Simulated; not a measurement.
## Ga4Bi3N (ordering on zincblende): the band gap by level of theory

All numbers come from a plane-wave code. Non-magnetic throughout. Whether this structure exists isn't addressed.

Ga4Bi3N as one 8-atom ordering (P-43m) on the zincblende lattice, relaxed with r2SCAN. The symmetry is P-43m (No. 215, cubic); conventional cell a = 5.905 Å, 25.73 Å³ an atom. N is surrounded by 4 Ga at 2.04 Å; Ga is surrounded by 1 N at 2.04 Å and 3 Bi at 2.77 Å; Bi is surrounded by 4 Ga at 2.77 Å.

Relaxed lattice by functional, symmetry kept:
```tsv
functional	k mesh	a (Å)	volume (Å³/atom)
PBE	4×4×4	5.987	26.83
r2SCAN	4×4×4	5.905	25.73
```

On this one geometry the levels give:

| level | k mesh | gap (eV) | kind | edges | least direct gap (eV) |
| --- | --- | --- | --- | --- | --- |
| PBE | 4×4×4 | none (overlap 0.53) | – | – | – |
| PBE+SOC | 4×4×4 | none (overlap 0.58) | – | – | – |
| r2SCAN | 4×4×4 | none (overlap 0.56) | – | – | – |

All runs use a smearing of 0.02 eV.
Wave cutoffs: 420 eV, 500 eV (r2SCAN).
Points off the special ones are mesh points or PBE's searched band edges, reused at the other levels.

r2SCAN gives no gap: the lowest nominally empty band dips 0.56 eV below the top of the last filled one (its bottom at R–X (0.40 of the way from R), the top at M), so the cell is a metal or semimetal at this level. PBE+SOC gives no gap: the lowest nominally empty band dips 0.58 eV below the top of the last filled one (its bottom at R–X (0.40 of the way from R), the top at Γ), so the cell is a metal or semimetal at this level.

No level opens a gap, but no hybrid is among them, and semilocal functionals can close a real gap.

Only the levels marked +SOC include spin-orbit coupling.

Run times: 5 timed runs behind this (inputs of 8 atoms) took 12 to 55 s of wall time each (median 20 s), on 2 threads of AMD EPYC 7R13 (Zen 3), plus one NVIDIA H100 GPU for one of the runs. Of these: r2SCAN single point, 12 s on 2 threads; PBE band structure, 20 s on 2 threads; PBE relaxation, 44 s on 2 threads; r2SCAN relaxation, 55 s on 2 threads. Each time covers all that its run computed. The hosts were shared, so the times are rough. The program was a development build.
